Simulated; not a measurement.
A plane-wave run on SrCaGa

The input, for the program (plane waves, PAW):

```yaml
crystal:
  lattice:
    - [8.34482584, 0.00565405, 0.00517455]
    - [0.00344734, 5.08125839, 0.0042418]
    - [0.00585291, 0.00786681, 9.41970659]
  atoms:
    - { symbol: Ga, position: [0.270256, 0.244733, 0.41868] }
    - { symbol: Ga, position: [0.214312, 0.737675, 0.908636] }
    - { symbol: Ga, position: [0.751861, 0.281645, 0.117712] }
    - { symbol: Ga, position: [0.743804, 0.797854, 0.602507] }
    - { symbol: Sr, position: [0.024076, 0.232859, 0.691441] }
    - { symbol: Sr, position: [0.469409, 0.782921, 0.176529] }
    - { symbol: Sr, position: [0.504182, 0.261373, 0.818506] }
    - { symbol: Sr, position: [0.965103, 0.751162, 0.340927] }
    - { symbol: Ca, position: [0.155413, 0.244341, 0.086668] }
    - { symbol: Ca, position: [0.375495, 0.794703, 0.576925] }
    - { symbol: Ca, position: [0.681088, 0.228066, 0.452028] }
    - { symbol: Ca, position: [0.875053, 0.732022, 0.908183] }
kpoints:
  mp_grid: { grid: [2, 4, 2], shift: [0.5, 0.5, 0.0] }
magnetization:
  spin_polarized: false
scf:
  occupations: { method: fermi_dirac }
  lower_state_search: "off"
  max_iter: 200
hamiltonian:
  pseudopotentials: { kind: paw }
  xc: r2scan
basis:
  ecutwfc: 500
  fft_grid_basis: typed
output:
  forces: true
  stress: true
  eigenvalues: true
  populations: true
  elf: true
  write_potential: true
  volumetric_format: npy
  dos:
    e_range: [-12, 8]
    de: 0.05
    projected: { site_lists: { Ca: [Ca], Ga: [Ga], Sr: [Sr] } }
    method: { smearing: { sigma: 0.1, scheme: gaussian } }
checkpoint:
  read: saved_state
```

The saved state is an earlier solution for the same cell, perhaps on another mesh. 

Output (shortened):

```
SCF iter   1: F=-36671.4488 eV  Δρ=6.89e-4  dr2=7.07e-4  dr2_τ=6.14e-4
SCF iter   2: F=-36671.4497 eV  Δρ=3.72e-4  dr2=2.25e-4  dr2_τ=1.08e-4
SCF iter   3: F=-36671.4498 eV  Δρ=6.97e-5  dr2=3.73e-5  dr2_τ=1.70e-6
SCF iter   4: F=-36671.4500 eV  Δρ=4.29e-5  dr2=9.53e-6  dr2_τ=5.44e-7
SCF iter   5: F=-36671.4500 eV  Δρ=2.37e-5  dr2=3.09e-6  dr2_τ=3.09e-7
SCF iter   6: F=-36671.4500 eV  Δρ=7.82e-6  dr2=6.52e-7  dr2_τ=1.25e-8
SCF iter   7: F=-36671.4500 eV  Δρ=2.84e-6  dr2=9.23e-8  dr2_τ=9.90e-10
Free energy (F): -36671.4500 eV
Harris-Foulkes:  -36671.4500 eV  (|F-HF|=8.59e-10)
Internal energy: -36670.9590 eV  (E = F + TS)
E sigma→0 (E₀):  -36671.2045 eV
Entropy (-TS):   -0.4911 eV (-40.923 meV/atom)
Fermi energy:    6.4524 eV
--- Forces (eV/Å), atoms counted from 1 ---
  atom   1  Ga     0.0424     0.4957    -0.5183
  atom   2  Ga     0.7409     0.1587    -0.3373
  atom   3  Ga     0.2078    -0.1699    -0.0709
  atom   4  Ga    -0.0479    -1.3093     1.0390
  atom   5  Sr     0.4161     0.2455    -0.1429
  atom   6  Sr     0.3838    -0.3445     0.2268
  atom   7  Sr     0.3090     0.1682     0.3521
  atom   8  Sr     0.5529    -0.1550    -0.5172
  atom   9  Ca    -0.3924     0.1152     0.2226
  atom  10  Ca    -0.3401    -1.0786     0.1136
  atom  11  Ca    -0.7935     1.6587    -0.9472
  atom  12  Ca    -1.0791     0.2153     0.5796
--- Stress (GPa, compression-positive) ---
        0.1391      -0.2984      -0.0965
       -0.2984       1.5998      -0.8361
       -0.0965      -0.8361       0.6347
  P = ⅓ Tr σ = 0.7912 GPa (7.912 kbar)
--- Löwdin populations: 12 sites ---
  site symbol       q [e]
     0     Ga     15.2192
     1     Ga     15.4196
     2     Ga     15.0690
     3     Ga     15.5010
     4     Sr      8.5693
     5     Sr      8.5813
     6     Sr      8.6067
     7     Sr      8.5723
     8     Ca      8.5755
     9     Ca      8.5587
    10     Ca      8.5485
    11     Ca      8.5624
  spilling = 0.0168 (of n_electrons = 132.0000)
```

Origin: a known structure type with other elements, at an estimated volume, so it need not be a known compound. Caveats: many states at the Fermi level without spin polarisation, so a magnetic state may lie lower; the k mesh is coarse if the cell is a metal; atoms or cell far from equilibrium.

Run time: the run behind this (12 atoms in its input) took 98 s on one thread (processor not recorded). The program was a development build.
